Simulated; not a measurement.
Level of theory: DFT PBE, scalar-relativistic, plane waves, PAW. Several structures of Zn5O2 from a search were relaxed, and the powder pattern of one of them was computed from 10° to 70° in 2θ (λ = 1.5406 Å).

Cu Kα1 powder pattern (kinematic, no thermal factors).
```json
{"2θ (°)": "17.06", "relative intensity": "2"}
{"2θ (°)": "30.25", "relative intensity": "11"}
{"2θ (°)": "31.48", "relative intensity": "31"}
{"2θ (°)": "34.52", "relative intensity": "11"}
{"2θ (°)": "34.93", "relative intensity": "100"}
{"2θ (°)": "40.11", "relative intensity": "18"}
{"2θ (°)": "43.54", "relative intensity": "14"}
{"2θ (°)": "46.55", "relative intensity": "39"}
{"2θ (°)": "52.86", "relative intensity": "2"}
{"2θ (°)": "53.73", "relative intensity": "41"}
{"2θ (°)": "53.94", "relative intensity": "3"}
{"2θ (°)": "62.12", "relative intensity": "5"}
{"2θ (°)": "62.91", "relative intensity": "1"}
{"2θ (°)": "63.62", "relative intensity": "4"}
{"2θ (°)": "65.45", "relative intensity": "9"}
{"2θ (°)": "65.71", "relative intensity": "15"}
{"2θ (°)": "69.12", "relative intensity": "4"}
```

Task: Which structure gives it?
A.

Space group P-3m1 (No. 164). a = 3.409 Å, b = 3.409 Å, c = 10.384 Å, α = 90.00°, β = 90.00°, γ = 120.00°
| atom | site | symmetry | x | y | z |
| --- | --- | --- | --- | --- | --- |
| Zn | 2d | 3m. | 0.3333 | 0.6667 | 0.3843 |
| Zn | 2d | 3m. | 0.6667 | 0.3333 | 0.1627 |
| Zn | 1a | -3m. | 0.0000 | 0.0000 | 0.0000 |
| O | 2d | 3m. | 0.6667 | 0.3333 | 0.3858 |

B.

Space group I4/mmm (No. 139). a = 7.623 Å, b = 7.623 Å, c = 5.538 Å, α = 90.00°, β = 90.00°, γ = 90.00°
| atom | site | symmetry | x | y | z |
| --- | --- | --- | --- | --- | --- |
| Zn | 8i | m2m. | 0.0000 | 0.6902 | 0.0000 |
| Zn | 2a | 4/mmm | 0.0000 | 0.0000 | 0.0000 |
| O | 4d | -4m2 | 0.0000 | 0.5000 | 0.7500 |

C.

Space group R-3m:H (No. 166). a = 3.013 Å, b = 3.013 Å, c = 34.149 Å, α = 90.00°, β = 90.00°, γ = 120.00°
```csv
atom,site,symmetry,x,y,z
Zn,6c,3m,0.6667,0.3333,0.9242
Zn,3a,-3m,0.0000,0.0000,0.0000
Zn,6c,3m,0.0000,0.0000,0.8033
O,6c,3m,0.3333,0.6667,0.9631
```

Result: A. Its strongest line, at 2θ = 34.93°, has d = λ/(2 sin θ) = 2.566 Å and is the (1 0 2) reflection of the conventional P-3m1 cell with a = 3.409 Å, c = 10.384 Å. The others have their strongest lines at 19.8° (I4/mmm); 36.8° (R-3m). In energy it lies 46 meV/atom above the lowest of those shown.

These are computed cells and needn't be stable.

Timing: 3 of the runs behind this (PBE cell relaxation; inputs of 7 atoms) needed 81 s to 4.3 min of wall time each, on one thread of Intel Xeon Platinum 8259CL (Skylake/Cascade Lake). Launch command: `dft run input.yaml --threads 1 --pin off --max-ram 2560MiB --backend cpu --events-out ev --progress --plain --runs-dir out`. The hosts were shared, and the program was a development build.
